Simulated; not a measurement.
The calculation used DFT PBE, scalar-relativistic, plane waves, PAW. All cells share a 420 eV cutoff and Γ-centred k meshes spaced at most about 0.3 Å⁻¹ (2π included). No spin polarisation.

Energies over the elements count from the elements' standard structures at the same level (O₂ as a molecule), with no fitted energy shifts.

All energies are static (0 K, no zero-point motion). The comparison covers the computed candidates alone. These runs have no spin–orbit coupling, which can matter for Sb. Kohn–Sham gaps at this level usually fall short of measured ones. The missing spin–orbit coupling can work the other way here.

A search for CsZnSbO3 gave 4 distinct relaxed structures. Coordination counts O atoms around Cs, Sb and Zn (those within 1.25 times the shortest such distance or 1.15 times the sum of covalent radii). Cells relaxed within their symmetry can be saddle points.

Question: What is the best candidate for CsZnSbO3?

Answer: The one with space group P1 (No. 1), reached from: SrMgFeO3 type (P1). It has a = 5.233 Å, b = 5.236 Å, c = 7.196 Å, α = 109.8°, β = 98.9°, γ = 108.4°, 28.1 Å³/atom, a gap of 3.21 eV on the mesh. Cs has 5 O at 3.03–3.22 Å, 1 Zn at 3.65 Å and 1 Sb at 3.87 Å; Zn is surrounded by 3 O at 1.88–1.91 Å, 3 Sb at 3.27–3.44 Å and 1 Cs at 3.65 Å; around Sb lie 3 O at 1.96–1.98 Å, 3 Zn at 3.27–3.44 Å, 1 Cs at 3.87 Å and 2 O at 3.88–3.89 Å; O on its first site is surrounded by 1 Zn at 1.91 Å, 1 Sb at 1.98 Å, 4 O at 2.91–3.33 Å and 2 Cs at 3.08–3.22 Å; 2 more sites not described. Its energy over the elements is −1.401 eV/atom. A negative formation energy is needed for stability but isn't enough: competing phases decide. An observed structure of this formula, if there is one, may be missing.

```
Cs Zn Sb O
1.0
     5.23300    0.00000    0.00000
    -1.65229    4.96833    0.00000
    -1.10746   -2.93567    6.47622
Cs Zn Sb O
1 1 1 3
Cartesian
  1.3647 3.4535 1.7162
  0.7505 0.1218 4.0674
  -1.9706 2.0856 4.8039
  2.3647 0.9387 3.4583
  -1.1679 3.3012 3.4585
  -0.4242 0.9735 5.2703
```

Question: How much higher is the Pm structure with 21.8 Å³/atom and coordination Cs 4, Zn 3, Sb 3 (reached from: random cell)?

Answer: 166 meV/atom. Its gap on the mesh is 1.84 eV.

Question: How much higher is the R3m structure with 22.9 Å³/atom and coordination Cs 9, Zn 3, Sb 3 (reached from: random cell)?

Answer: 62 meV/atom. Its gap on the mesh is 1.93 eV.
